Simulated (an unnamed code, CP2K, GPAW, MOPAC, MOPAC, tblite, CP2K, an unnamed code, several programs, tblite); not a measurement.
# What cheap methods get right for MoSe2

Aim: run MoSe2 through methods of unlike cost and see what each gets.

Computed with MOPAC, tblite, CP2K, the unnamed code (versions at each run) (no spin polarisation, static lattice; gaps from single points on the cell relaxed beforehand with r²SCAN+rVV10, unless a step's input says otherwise).

### 1 The starting structure

Symmetry: P6_3/mmc, No. 194, hexagonal system. The conventional cell has a = 3.305 Å, b = 3.305 Å, c = 13.088 Å, α = 90.00°, β = 90.00°, γ = 120.00°. Mo (site symmetry -6m2) has 6 Se at 2.53 Å as nearest neighbours. Se (site symmetry 3m) has 3 Mo at 2.53 Å as nearest neighbours.

As a file:

```
Mo Se
1.0
     3.30540    0.00000    0.00000
    -1.65270    2.86256    0.00000
     0.00000    0.00000   13.08783
Mo Se
2 4
Direct
  0.33333 0.66667 0.25000
  0.66667 0.33333 0.75000
  0.66667 0.33333 0.37663
  0.66667 0.33333 0.12337
  0.33333 0.66667 0.87663
  0.33333 0.66667 0.62337
```

The structure type (2H (MoS2) bulk) is imposed and need not be the compound's stable one.

### 2 PM7 (semi-empirical, MOPAC 23.2.5)

The gap of PM6 and PM7 is a difference of Hartree-Fock-like orbital energies, with no screening; it often comes out too large, and it hangs on the parameters.

run.mop reads:

```
PM7 1SCF GRADIENTS AUX(PRECISION=6) THREADS=1
crystal as a cluster of 3x3x1 conventional cells

Mo 0.000000 1 1.908372 1 3.271958 1
Mo 1.652698 1 0.954186 1 9.815873 1
Se 1.652698 1 0.954186 1 4.929288 1
Se 1.652698 1 0.954186 1 1.614627 1
Se 0.000000 1 1.908372 1 11.473204 1
Se 0.000000 1 1.908372 1 8.158542 1
Mo -1.652698 1 4.770929 1 3.271958 1
Mo 0.000000 1 3.816743 1 9.815873 1
Se 0.000000 1 3.816743 1 4.929288 1
Se 0.000000 1 3.816743 1 1.614627 1
Se -1.652698 1 4.770929 1 11.473204 1
Se -1.652698 1 4.770929 1 8.158542 1
Mo -3.305397 1 7.633487 1 3.271958 1
Mo -1.652698 1 6.679301 1 9.815873 1
Se -1.652698 1 6.679301 1 4.929288 1
Se -1.652698 1 6.679301 1 1.614627 1
Se -3.305397 1 7.633487 1 11.473204 1
Se -3.305397 1 7.633487 1 8.158542 1
Mo 3.305397 1 1.908372 1 3.271958 1
Mo 4.958095 1 0.954186 1 9.815873 1
Se 4.958095 1 0.954186 1 4.929288 1
Se 4.958095 1 0.954186 1 1.614627 1
Se 3.305397 1 1.908372 1 11.473204 1
Se 3.305397 1 1.908372 1 8.158542 1
Mo 1.652698 1 4.770929 1 3.271958 1
Mo 3.305397 1 3.816743 1 9.815873 1
Se 3.305397 1 3.816743 1 4.929288 1
Se 3.305397 1 3.816743 1 1.614627 1
Se 1.652698 1 4.770929 1 11.473204 1
Se 1.652698 1 4.770929 1 8.158542 1
Mo 0.000000 1 7.633487 1 3.271958 1
Mo 1.652698 1 6.679301 1 9.815873 1
Se 1.652698 1 6.679301 1 4.929288 1
Se 1.652698 1 6.679301 1 1.614627 1
Se 0.000000 1 7.633487 1 11.473204 1
Se 0.000000 1 7.633487 1 8.158542 1
Mo 6.610794 1 1.908372 1 3.271958 1
Mo 8.263492 1 0.954186 1 9.815873 1
Se 8.263492 1 0.954186 1 4.929288 1
Se 8.263492 1 0.954186 1 1.614627 1
Se 6.610794 1 1.908372 1 11.473204 1
Se 6.610794 1 1.908372 1 8.158542 1
Mo 4.958095 1 4.770929 1 3.271958 1
Mo 6.610794 1 3.816743 1 9.815873 1
Se 6.610794 1 3.816743 1 4.929288 1
Se 6.610794 1 3.816743 1 1.614627 1
Se 4.958095 1 4.770929 1 11.473204 1
Se 4.958095 1 4.770929 1 8.158542 1
Mo 3.305397 1 7.633487 1 3.271958 1
Mo 4.958095 1 6.679301 1 9.815873 1
Se 4.958095 1 6.679301 1 4.929288 1
Se 4.958095 1 6.679301 1 1.614627 1
Se 3.305397 1 7.633487 1 11.473204 1
Se 3.305397 1 7.633487 1 8.158542 1
Tv 9.916190 1 -0.000000 1 0.000000 1
Tv -4.958095 1 8.587673 1 0.000000 1
Tv 0.000000 1 0.000000 1 13.087831 1
```

Command:

```sh
$ mopac run.mop
```

What it wrote (excerpt; [...] marks lines left out):

```text
[...]
           Empirical Formula: Mo18 Se36  =    54 atoms
[...]
     SCF FIELD WAS ACHIEVED
[...]
                                                       MOPAC v23.2.5 Linux
          FINAL HEAT OF FORMATION =       3863.13743 KCAL/MOL =   16163.36701 KJ/MOL
          H.o.F. per unit cell    =        214.61875 KCAL, for 18 unit cells, unit cell = Mo1 Se2
          GRADIENT NORM           =        886.63776          =       120.65612 PER ATOM
          IONIZATION POTENTIAL    =          7.137180 EV
          HOMO LUMO ENERGIES (EV) =         -7.137 -3.924
          NO. OF FILLED LEVELS    =        162
          MOLECULAR WEIGHT        =       4569.4800         POINT GROUP:  C2h
          VOLUME OF UNIT CELL     =       1114.520 CUBIC ANGSTROMS
          DENSITY                 =          6.808 GRAMS/CC
                              A   =          9.916 ANGSTROMS
                              B   =          9.916 ANGSTROMS
                              C   =         13.088 ANGSTROMS
[...]
                             CARTESIAN COORDINATES
   1   Mo        0.000000000     1.908372000     3.271958000
   2   Mo        1.652698000     0.954186000     9.815873000
   3   Se        1.652698000     0.954186000     4.929288000
   4   Se        1.652698000     0.954186000     1.614627000
   5   Se        0.000000000     1.908372000    11.473204000
   6   Se        0.000000000     1.908372000     8.158542000
   7   Mo       -1.652698000     4.770929000     3.271958000
   8   Mo        0.000000000     3.816743000     9.815873000
   9   Se        0.000000000     3.816743000     4.929288000
  10   Se        0.000000000     3.816743000     1.614627000
  11   Se       -1.652698000     4.770929000    11.473204000
  12   Se       -1.652698000     4.770929000     8.158542000
  13   Mo       -3.305397000     7.633487000     3.271958000
[...]
              NET ATOMIC CHARGES AND DIPOLE CONTRIBUTIONS
  ATOM NO.   TYPE          CHARGE      No. of ELECS.   s-Pop       p-Pop       d-Pop
    1         Mo           0.323861        5.6761     1.65857     0.00990     4.00767
    2         Mo           0.316219        5.6838     1.66540     0.01009     4.00830
    3         Se          -0.151919        6.1519     1.94064     4.21128
    4         Se          -0.151912        6.1519     1.94064     4.21128
    5         Se          -0.184420        6.1844     1.93814     4.24628
    6         Se          -0.184417        6.1844     1.93814     4.24628
    7         Mo           0.321605        5.6784     1.66338     0.01004     4.00497
    8         Mo           0.318239        5.6818     1.65914     0.00988     4.01275
    9         Se          -0.190661        6.1907     1.93792     4.25274
   10         Se          -0.190677        6.1907     1.93792     4.25276
   11         Se          -0.138593        6.1386     1.94070     4.19789
   12         Se          -0.138578        6.1386     1.94070     4.19788
[...]
 * JOB ENDED NORMALLY *
[...]
```

Gap 3.21 eV. The 54 atoms of the cluster fold only a few k-points onto the zone centre, so gap and energy may not be converged in the cluster's size. The state is unphysical (a heat of formation of +72 kcal/mol an atom), so these numbers say nothing of the crystal.

### 3 GFN1-xTB (tight binding, tblite 0.8.0)

run.py reads:

```python
import json
from ase import Atoms
from ase.build import make_supercell
from ase.units import Bohr, GPa, Hartree
from tblite.interface import Calculator

atoms = Atoms(['Mo', 'Mo', 'Se', 'Se', 'Se', 'Se'],
              cell=[[3.30539677, 0.0, 0.0], [-1.65269838, 2.86255757, 0.0], [0.0, 0.0, 13.08783085]],
              scaled_positions=[[0.333333333, 0.666666667, 0.25], [0.666666667, 0.333333333, 0.75], [0.666666667, 0.333333333, 0.376631423], [0.666666667, 0.333333333, 0.123368577], [0.333333333, 0.666666667, 0.876631423], [0.333333333, 0.666666667, 0.623368577]],
              pbc=True)
cluster = make_supercell(atoms, [[3, 0, 0], [0, 3, 0], [0, 0, 1]])
calc = Calculator('GFN1-xTB', cluster.numbers, cluster.positions / Bohr, lattice=cluster.cell[:] / Bohr, periodic=cluster.pbc)
calc.set('temperature', 0.02 / Hartree)
calc.set('max-iter', 150)
res = calc.singlepoint()
levels = res.get('orbital-energies') * Hartree
nv = round(res.get('orbital-occupations').sum() / 2)
cells = len(cluster) // len(atoms)
out = {'energy_per_cell': res.get('energy') * Hartree / cells, 'homo': levels[nv - 1], 'lumo': levels[nv],
       'stress': (-res.get('virial') * Hartree / cluster.get_volume() / GPa).tolist(), 'charges': res.get('charges')[:len(atoms)].tolist(), 'electrons': 2 * nv / cells}
json.dump(out, open('results.json', 'w'))
for key, value in out.items():
    print(key, value)
```

Command:

```sh
$ python run.py
```

What it wrote:

```text
------------------------------------------------------------
  cycle        total energy    energy error   density error
------------------------------------------------------------
      1     -159.8914568023  -1.5963863E+02   6.3135156E-01
      2     -157.7273025217   2.1641543E+00   5.8911167E-01
      3     -159.6746302035  -1.9473277E+00   3.6395751E-01
      4     -160.5948105989  -9.2018040E-01   8.4132127E-02
      5     -160.6528323108  -5.8021712E-02   4.1552258E-03
      6     -160.6531724497  -3.4013893E-04   5.5074116E-04
      7     -160.6531740698  -1.6200936E-06   2.9692642E-04
      8     -160.6531748428  -7.7294445E-07   1.9051789E-04
      9     -160.6531771728  -2.3300147E-06   1.4387890E-04
     10     -160.6531773591  -1.8634518E-07   3.6392003E-05
     11     -160.6531773745  -1.5387172E-08   7.9394127E-06
------------------------------------------------------------

energy_per_cell -485.7328472865525
homo -6.373569486553356
lumo -5.040778883113436
stress [[5.760608126423464, -0.00041854369286349526, 1.8224557903907798e-06], [-0.0004185436928634802, 5.7601250943563365, -1.0521950699098507e-06], [1.8224557903768029e-06, -1.0521950695746467e-06, 4.029355575524532]]
charges [0.15664740992914172, 0.1566474099263272, -0.07832349877857184, -0.07832470269722144, -0.07832470269629035, -0.07832349877788261]
electrons 36.0
```

Gap 1.33 eV; pressure 5.2 GPa. The 54 atoms of the cluster fold only a few k-points onto the zone centre, so gap and energy may not be converged in the cluster's size.

Further single points at scaled volumes (the reference cell, shape and fractional coordinates held; logs not shown):

```
volume (Å³/atom)  energy (meV/atom, from the lowest)
           18.16                               216.0
           19.40                                85.5
           20.64                                20.1
           21.88                                 0.0
           23.12                                12.2
```

A third-order Birch-Murnaghan fit gives V₀ = 21.96 Å³ an atom and B₀ = 71 GPa, with shape and fractional coordinates held. In a layered crystal such scaling stretches the stiff bonds within the layers too, so it hides the weak binding between them.

### 4 GFN2-xTB (tight binding, tblite 0.8.0)

run.py reads:

```python
import json
from ase import Atoms
from ase.build import make_supercell
from ase.units import Bohr, GPa, Hartree
from tblite.interface import Calculator

atoms = Atoms(['Mo', 'Mo', 'Se', 'Se', 'Se', 'Se'],
              cell=[[3.30539677, 0.0, 0.0], [-1.65269838, 2.86255757, 0.0], [0.0, 0.0, 13.08783085]],
              scaled_positions=[[0.333333333, 0.666666667, 0.25], [0.666666667, 0.333333333, 0.75], [0.666666667, 0.333333333, 0.376631423], [0.666666667, 0.333333333, 0.123368577], [0.333333333, 0.666666667, 0.876631423], [0.333333333, 0.666666667, 0.623368577]],
              pbc=True)
cluster = make_supercell(atoms, [[3, 0, 0], [0, 3, 0], [0, 0, 1]])
calc = Calculator('GFN2-xTB', cluster.numbers, cluster.positions / Bohr, lattice=cluster.cell[:] / Bohr, periodic=cluster.pbc)
calc.set('temperature', 0.02 / Hartree)
calc.set('max-iter', 150)
res = calc.singlepoint()
levels = res.get('orbital-energies') * Hartree
nv = round(res.get('orbital-occupations').sum() / 2)
cells = len(cluster) // len(atoms)
out = {'energy_per_cell': res.get('energy') * Hartree / cells, 'homo': levels[nv - 1], 'lumo': levels[nv],
       'stress': (-res.get('virial') * Hartree / cluster.get_volume() / GPa).tolist(), 'charges': res.get('charges')[:len(atoms)].tolist(), 'electrons': 2 * nv / cells}
json.dump(out, open('results.json', 'w'))
for key, value in out.items():
    print(key, value)
```

Command:

```sh
$ python run.py
```

What it wrote:

```text
------------------------------------------------------------
  cycle        total energy    energy error   density error
------------------------------------------------------------
      1     -144.6576925957  -1.4515993E+02   4.0520405E-01
      2     -98.42466643925   4.6233026E+01   1.1192864E+00
      3     -150.6662789079  -5.2241612E+01   4.8144659E-01
      4     -151.1991767606  -5.3289785E-01   3.9290935E-01
      5     -154.8631279315  -3.6639512E+00   1.7092283E-01
      6     -155.2118884083  -3.4876048E-01   5.6561298E-02
      7     -155.1995420360   1.2346372E-02   5.6494267E-02
      8     -155.2568898744  -5.7347838E-02   1.6047969E-02
      9     -155.2597419885  -2.8521141E-03   7.3542268E-03
     10     -155.2601816266  -4.3963808E-04   4.2636754E-03
     11     -155.2606239072  -4.4228059E-04   1.6176817E-03
     12     -155.2606269322  -3.0250619E-06   1.3715283E-03
     13     -155.2606378990  -1.0966799E-05   2.6887151E-04
     14     -155.2606384751  -5.7608563E-07   1.7406778E-04
     15     -155.2606384444   3.0721850E-08   9.1113130E-05
     16     -155.2606384780  -3.3580505E-08   9.1149792E-05
     17     -155.2606386011  -1.2310949E-07   3.2402817E-05
     18     -155.2606386119  -1.0826653E-08   2.0309021E-05
     19     -155.2606386198  -7.9382687E-09   7.5919592E-06
------------------------------------------------------------

energy_per_cell -469.4285746527129
homo -8.405927822098294
lumo -7.183056863994097
stress [[0.8623383389984743, -5.655221684812287e-05, 8.30007548564928e-07], [-5.655221684843475e-05, 0.8622730437506758, -4.788718963704456e-07], [8.300075487171966e-07, -4.788718965579741e-07, 1.3616986301772511]]
charges [-0.06986098535308749, -0.06986098528740403, 0.03492951504441625, 0.03492984828831043, 0.034929848287555305, 0.03492951504368691]
electrons 36.0
```

Gap 1.22 eV; pressure 1.0 GPa. The 54 atoms of the cluster fold only a few k-points onto the zone centre, so gap and energy may not be converged in the cluster's size.

Further single points at scaled volumes (the reference cell, shape and fractional coordinates held; logs not shown):

```
volume (Å³/atom)  energy (meV/atom, from the lowest)
           18.16                               116.5
           19.40                                30.2
           20.64                                 0.0
           21.88                                 4.5
           23.12                                36.2
```

A third-order Birch-Murnaghan fit gives V₀ = 21.01 Å³ an atom and B₀ = 72 GPa, with shape and fractional coordinates held. In a layered crystal such scaling stretches the stiff bonds within the layers too, so it hides the weak binding between them.

### 5 PBE/DZVP (small basis, CP2K 2026.2)

A small atomic basis brings errors of its own in gap and pressure, and the grid adds noise to the pressure.

run.inp reads:

```
&GLOBAL
 PROJECT run
 RUN_TYPE ENERGY_FORCE
 PRINT_LEVEL LOW
&END GLOBAL
&FORCE_EVAL
 METHOD QS
 STRESS_TENSOR ANALYTICAL
 &DFT
  BASIS_SET_FILE_NAME BASIS_MOLOPT
  POTENTIAL_FILE_NAME GTH_POTENTIALS
  &QS
   EXTRAPOLATION USE_GUESS
  &END QS
  &MGRID
   CUTOFF 350
   REL_CUTOFF 50
  &END MGRID
  &XC
   &XC_FUNCTIONAL PBE
   &END XC_FUNCTIONAL
  &END XC
  &KPOINTS
   SCHEME MONKHORST-PACK 5 5 3
   SYMMETRY F
   FULL_GRID F
  &END KPOINTS
  &SCF
   ADDED_MOS 12
   EPS_SCF 1e-6
   MAX_SCF 80
   &DIAGONALIZATION
   &END DIAGONALIZATION
   &MIXING
    METHOD BROYDEN_MIXING
    ALPHA 0.3
   &END MIXING
   &SMEAR
    METHOD FERMI_DIRAC
    ELECTRONIC_TEMPERATURE [K] 232
   &END SMEAR
   &PRINT
    &ITERATION_INFO
    &END ITERATION_INFO
   &END PRINT
  &END SCF
  &PRINT
   &BAND_STRUCTURE
    FILE_NAME bands.bs
    ADDED_MOS 6
    &KPOINT_SET
     UNITS B_VECTOR
     SPECIAL_POINT 0.00000000 0.00000000 0.00000000
     NPOINTS 0
    &END KPOINT_SET
    &KPOINT_SET
     UNITS B_VECTOR
     SPECIAL_POINT 0.50000000 0.00000000 0.00000000
     NPOINTS 0
    &END KPOINT_SET
    &KPOINT_SET
     UNITS B_VECTOR
     SPECIAL_POINT 0.33333333 0.33333333 0.00000000
     NPOINTS 0
    &END KPOINT_SET
    &KPOINT_SET
     UNITS B_VECTOR
     SPECIAL_POINT 0.00000000 0.00000000 0.50000000
     NPOINTS 0
    &END KPOINT_SET
    &KPOINT_SET
     UNITS B_VECTOR
     SPECIAL_POINT 0.50000000 0.00000000 0.50000000
     NPOINTS 0
    &END KPOINT_SET
    &KPOINT_SET
     UNITS B_VECTOR
     SPECIAL_POINT 0.33333333 0.33333333 0.50000000
     NPOINTS 0
    &END KPOINT_SET
    &KPOINT_SET
     UNITS B_VECTOR
     SPECIAL_POINT 0.18229200 0.18489600 0.00000000
     NPOINTS 0
    &END KPOINT_SET
    &KPOINT_SET
     UNITS B_VECTOR
     SPECIAL_POINT 0.25000000 0.00000000 0.00000000
     NPOINTS 0
    &END KPOINT_SET
    &KPOINT_SET
     UNITS B_VECTOR
     SPECIAL_POINT 0.00000000 0.25000000 0.00000000
     NPOINTS 0
    &END KPOINT_SET
    &KPOINT_SET
     UNITS B_VECTOR
     SPECIAL_POINT 0.00000000 0.00000000 0.25000000
     NPOINTS 0
    &END KPOINT_SET
    &KPOINT_SET
     UNITS B_VECTOR
     SPECIAL_POINT 0.25000000 0.25000000 0.00000000
     NPOINTS 0
    &END KPOINT_SET
    &KPOINT_SET
     UNITS B_VECTOR
     SPECIAL_POINT 0.25000000 0.00000000 0.25000000
     NPOINTS 0
    &END KPOINT_SET
    &KPOINT_SET
     UNITS B_VECTOR
     SPECIAL_POINT 0.00000000 0.25000000 0.25000000
     NPOINTS 0
    &END KPOINT_SET
    &KPOINT_SET
     UNITS B_VECTOR
     SPECIAL_POINT 0.25000000 0.25000000 0.25000000
     NPOINTS 0
    &END KPOINT_SET
   &END BAND_STRUCTURE
  &END PRINT
 &END DFT
 &SUBSYS
  &CELL
   A 3.30539677 0.00000000 0.00000000
   B -1.65269839 2.86255757 0.00000000
   C 0.00000000 -0.00000000 13.08783085
  &END CELL
  &COORD
   SCALED
   Mo 0.33333333 0.66666667 0.25000000
   Mo 0.66666667 0.33333333 0.75000000
   Se 0.66666667 0.33333333 0.37663142
   Se 0.66666667 0.33333333 0.12336858
   Se 0.33333333 0.66666667 0.87663142
   Se 0.33333333 0.66666667 0.62336858
  &END COORD
  &KIND Mo
   BASIS_SET DZVP-MOLOPT-SR-GTH
   POTENTIAL GTH-PBE
  &END KIND
  &KIND Se
   BASIS_SET DZVP-MOLOPT-SR-GTH
   POTENTIAL GTH-PBE
  &END KIND
 &END SUBSYS
 &PRINT
  &STRESS_TENSOR
  &END STRESS_TENSOR
  &FORCES
  &END FORCES
 &END PRINT
&END FORCE_EVAL
```

Command:

```sh
$ cp2k.psmp -i run.inp
```

What it wrote (excerpt; [...] marks lines left out):

```text
CP2K| version string:                                       CP2K version 2026.2
[...]
                             - Atoms:                                          6
[...]
                             - Spherical basis functions:                    104
[...]
 Number of electrons:                                                         52
[...]
     1 NoMix/Diag. 0.30E+00     2.12258880      -175.0300627158 -1.75E+02
[...]
    13 Broy./Diag. 0.30E+00     0.00000066      -174.3331578452  2.24E-05
  *** SCF run converged in    13 steps ***
[...]
  Overlap energy of the core charge distribution:               0.00000000017006
  Self energy of the core charge distribution:               -336.81577874177958
  Core Hamiltonian energy:                                     75.98302139499563
  Hartree energy:                                             110.67613557333291
  Exchange-correlation energy:                                -24.17653607189841
  Electronic entropic energy:                                  -0.00000000000022
  Fermi energy:                                                 0.31084557356111
  Total energy:                                              -174.33315784517964
  Total energy (extrapolated to T->0):                       -174.33315784517953
[...]
 ENERGY| Total FORCE_EVAL ( QS ) energy [hartree]           -174.333164151384210
 FORCES| Atomic forces [hartree/bohr]
 FORCES|   Atom     x               y               z               |f|
 FORCES|      1  1.79425069E-08  3.51936256E-09  3.29786194E-09   1.85794338E-08
 FORCES|      2 -1.79426875E-08 -4.74490188E-09  4.09913141E-09   1.90067621E-08
 FORCES|      3 -4.64045517E-09  6.97103968E-09  5.97454000E-03   5.97454000E-03
 FORCES|      4 -4.64047205E-09 -4.08070715E-09 -5.97455709E-03   5.97455709E-03
 FORCES|      5  4.64047395E-09  3.92062899E-09  5.97455518E-03   5.97455518E-03
 FORCES|      6  4.64045452E-09 -5.58534120E-09 -5.97454549E-03   5.97454549E-03
 FORCES| Sum    -1.79282407E-13  8.10015804E-14  3.37067180E-13
 FORCES| Total atomic force                                       3.90279030E-13
[...]
```

Run time: 60 s. Hardware: 2 threads of Arm Neoverse N1, shared host; peak memory 0.43 GiB.

Gap 0.90 eV; pressure 3.6 GPa.

Further single points at scaled volumes (the reference cell, shape and fractional coordinates held; logs not shown):

```
volume (Å³/atom)  energy (meV/atom, from the lowest)
           18.16                               211.3
           19.40                                62.8
           20.64                                 0.2
           21.88                                 0.0
           23.12                                45.0
```

A third-order Birch-Murnaghan fit gives V₀ = 21.25 Å³ an atom and B₀ = 117 GPa, with shape and fractional coordinates held. In a layered crystal such scaling stretches the stiff bonds within the layers too, so it hides the weak binding between them.

[end of part 1 of 2]
